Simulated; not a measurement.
## What a trial cell of Cr3Os relaxes into

Computed with an electronic-structure code, DFT PBE, scalar-relativistic, plane waves, PAW. Cutoff 420 eV, Γ-centred k mesh, Gaussian smearing, no spin polarisation in the final step.

Cr3Os was placed on the Cu3Au (L1_2) structure type (Pm-3m, No. 221), with Os in place of Au, Cr in place of Cu, at a guessed volume.

```yaml
crystal:
  lattice:
    - [3.69923, 0.00000, 0.00000]
    - [0.00000, 3.69923, 0.00000]
    - [0.00000, 0.00000, 3.69923]
  atoms:
    - { symbol: Cr, position: [0.00000, 0.50000, 0.50000] }
    - { symbol: Cr, position: [0.50000, 0.00000, 0.50000] }
    - { symbol: Cr, position: [0.50000, 0.50000, 0.00000] }
    - { symbol: Os, position: [0.00000, 0.00000, 0.00000] }
```

Cell and atoms relax at zero pressure; the relaxation can't lower the symmetry of the start.

Formation energies are uncorrected and refer to the elements' standard structures at the same level.

Q: Which crystal results?

A: It keeps Pm-3m (No. 221). The result has the Cu3Au (L1_2) structure. Conventional cell: a = 3.686 Å. Cr is coordinated by 4 Os at 2.61 Å and 8 Cr at 2.61 Å; Os is coordinated by 12 Cr at 2.61 Å.

```cif
data_structure
_symmetry_space_group_name_H-M 'Pm-3m'
_symmetry_Int_Tables_number 221
_cell_length_a 3.6865
_cell_length_b 3.6865
_cell_length_c 3.6865
_cell_angle_alpha 90.000
_cell_angle_beta 90.000
_cell_angle_gamma 90.000
_cell_volume 50.10
loop_
_atom_site_label
_atom_site_type_symbol
_atom_site_symmetry_multiplicity
_atom_site_Wyckoff_symbol
_atom_site_fract_x
_atom_site_fract_y
_atom_site_fract_z
_atom_site_occupancy
Cr1 Cr 3 c 0.00000 0.50000 0.50000 1
Os1 Os 1 a 0.00000 0.00000 0.00000 1
```

Q: What are its volume, energy, density and gap?

A: The volume per atom is 12.52 Å³ and the density is 11.48 g/cm³. The energy over the elements is 0.22 eV/atom and the gap on the 12×12×12 mesh is 0 eV (a metal).

The final run used a 12×12×12 mesh on its 4-atom cell and 0.10 eV smearing. For metals, differences of a few meV/atom aren't resolved. Spin–orbit coupling is left out. A structure relaxed within its symmetry needn't be a true minimum. The steps took about 40 core-seconds in all.

Cost: 2 runs of about 0.74 core-minutes in all, on Arm Neoverse V1 (shared hosts).